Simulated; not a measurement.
Method: DFT PBE, scalar-relativistic, plane waves, PAW, and for the lanthanide a 4f-in-core norm-conserving potential. Cutoff 660 eV, Γ-centred meshes of about 0.25 Å⁻¹ or finer for metals and 0.3 Å⁻¹ for insulators (2π included), Gaussian smearing. No spin polarisation.

Temperature and zero-point effects are left out.

Compare these two cells of PrW₂I₂, each relaxed at this level.

A.

```
CELL_PARAMETERS angstrom
-1.82053 1.82053 12.64666
1.82053 -1.82053 12.64666
1.82053 1.82053 -12.64666
ATOMIC_POSITIONS crystal
Pr 0.00000 0.00000 0.00000
W 0.75000 0.25000 0.50000
W 0.25000 0.75000 0.50000
I 0.42110 0.42110 0.00000
I 0.57890 0.57890 0.00000
```

B.

```
CELL_PARAMETERS angstrom
1.81032 1.04519 11.53944
-1.81032 1.04519 11.53944
0.00000 -2.09038 11.53944
ATOMIC_POSITIONS crystal
Pr 0.50000 0.50000 0.50000
W 0.68737 0.68737 0.68737
W 0.31263 0.31263 0.31263
I 0.09481 0.09481 0.09481
I 0.90519 0.90519 0.90519
```

Question: Which would you expect to be lower, and how large is the difference?

Answer: B is lower, by 0.30 eV/atom. A has space group I4/mmm (No. 139), 33.5 Å³/atom and no gap on its mesh; B has space group R-3m (No. 166), 26.2 Å³/atom and no gap. Counting I atoms around Pr and W (those within 1.25 times the shortest such distance or 1.15 times the sum of covalent radii, 1.27 where that leaves under three; the shortest distance is added where it exceeds 1.18 times the sum of covalent radii), A has Pr 8, W 4 from 4.7 Å and B has Pr 6, W 3. Even the lower one lies +0.25 eV/atom against the reference forms of the elements (uncorrected), so neither is stable at this level. In A, Pr has 8 I at 3.26 Å and 4 Pr at 3.64 Å; W is surrounded by 4 W at 2.57 Å; I is surrounded by 4 Pr at 3.26 Å, 4 I at 3.64 Å and 1 I at 3.99 Å. In B, Pr is surrounded by 6 I at 3.25 Å and 6 Pr at 3.62 Å; W has 3 W at 2.53 Å and 3 I at 3.31 Å; around I lie 3 Pr at 3.25 Å, 3 W at 3.31 Å and 6 I at 3.62 Å. Both come from trial cells of a structure search, whose lowest cell (R3m, 32.9 Å³/atom) lies 116 meV/atom below the lower of the two.

Weakly bound directions are ill-defined at this level, which has no dispersion term (I4/mmm), and this can change margins and order among such cells. These runs have no spin–orbit coupling, which can matter for I and W. In I4/mmm, R-3m an odd number of valence electrons (the lanthanide is held trivalent, its 4f shell in the core) allows no gap without spin; another valence of the lanthanide, a larger cell or a magnetic state could open one. Cells relaxed within their symmetry can be saddle points. Some structure types and database cells were kept out of the candidates from the start, so a known form may be missing.

The lanthanide is trivalent by construction, without f bands, f moments or other valences.

Time and hardware: 3 of the runs behind this (PBE cell relaxation; inputs of 5 atoms) took 3.5 to 13 min of wall time each, on 1 to 4 threads of Intel Xeon Platinum 8259CL (Skylake/Cascade Lake). Launch command of the longest: `dft run input.yaml --threads 1 --pin off --max-ram 2816MiB --backend cpu --events-out ev --progress --plain --runs-dir out`. The hosts were shared, so the times are rough. The program was a development build.
